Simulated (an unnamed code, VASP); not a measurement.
**Au: VASP beside the unnamed code**

INCAR

```
ALGO = Normal
EDIFF = 1E-6
EDIFFG = -0.04
ENCUT = 600
GGA = PE
IBRION = 2
ISIF = 3
ISMEAR = 0
LASPH = True
LCHARG = False
LREAL = False
LWAVE = False
NELM = 60
NSW = 90
PREC = Accurate
SIGMA = 0.1
```

KPOINTS

```
k-points
0
Gamma
  6 6 6
```

The input POSCAR:

```
Au
1.0
    2.5638780600      0.0000000000      0.0000000000
    0.0000000000      2.5638780600      0.0000000000
    0.0000000000      0.0000000000      2.6269383300
Au
1
Direct
    0.0000000000      0.0000000000      0.0000000000
```

Input for the unnamed code:

```yaml
crystal:
  lattice:
    - [2.56387806, 0.0, 0.0]
    - [0.0, 2.56387806, 0.0]
    - [0.0, 0.0, 2.62693833]
  atoms:
    - { symbol: Au, position: [0.0, 0.0, 0.0] }
basis:
  ecutwfc: 420
kpoints:
  mp_grid: { grid: [6, 6, 6] }
hamiltonian:
  xc: pbe
scf:
  occupations: { method: gaussian, width: 0.1 }
  lower_state_search: "off"
output:
  forces: true
  stress: true
  eigenvalues: true
relax:
  adjacent_minimum: "off"
  f_tol: 0.04
  max_steps: 70
  cell: { stress_tol: 0.4 }
```

Alike in both runs: task relaxation of cell and atoms; functional PBE; k mesh 6 × 6 × 6; occupations gaussian, width 0.1 eV; no spin polarisation.

|  | VASP | unnamed code |
| --- | --- | --- |
| version | VASP 6.6.1 | unnamed code |
| potentials or method | VASP PAW PBE potentials, release 64 (Au) | scalar-relativistic, plane waves, PAW |
| plane-wave cutoff (eV) | 600 | 420 |
| valence electrons in the cell | 11 | 19 |

VASP gave:

```
gap on the k mesh at the Fermi level, each at its own relaxed structure (eV) : none
relaxed volume (Å³/atom)                                                     : 20.36
relaxed cell length with the largest relative difference (Å)                 : 2.728
energy change over the relaxation (meV/atom)                                 : -249
```

**Question.** Which values does the unnamed code return?

**Answer.** gap on the k mesh at the Fermi level, each at its own relaxed structure (eV): none; relaxed volume (Å³/atom): 20.40; relaxed cell length with the largest relative difference (Å): 2.731; energy change over the relaxation (meV/atom): -255.

A gap of «none» marks a metal or a gap that the smearing closes. The two sets of potentials don't hold the same shells in valence.

Caveats: the k mesh is coarse (spacing up to 0.41 Å⁻¹), so the values aren't converged; the volume moved by over 15 % (VASP). The runs have no spin-orbit coupling, so splittings on Au are missing.

Cost of the runs:

|  | VASP | unnamed code |
| --- | --- | --- |
| wall time | not given | 9.6 s |
| run on | 1 core | 1 thread |
| processor | AMD EPYC 9R45 (Zen 5) | Intel Xeon at 2.5 GHz (Skylake/Cascade Lake) |
| launch command | `mpirun -np 1 vasp_std > vasp.out` | `dft run input.yaml --threads 1 --pin off --max-ram 2560MiB --backend cpu --events-out ev --progress --plain --runs-dir out` |

Each run was timed once on a host shared with other jobs, which can slow it. The unnamed code's time covers its whole relaxation, of 5 steps. The unnamed code was a development build. These times show the scale of the cost.
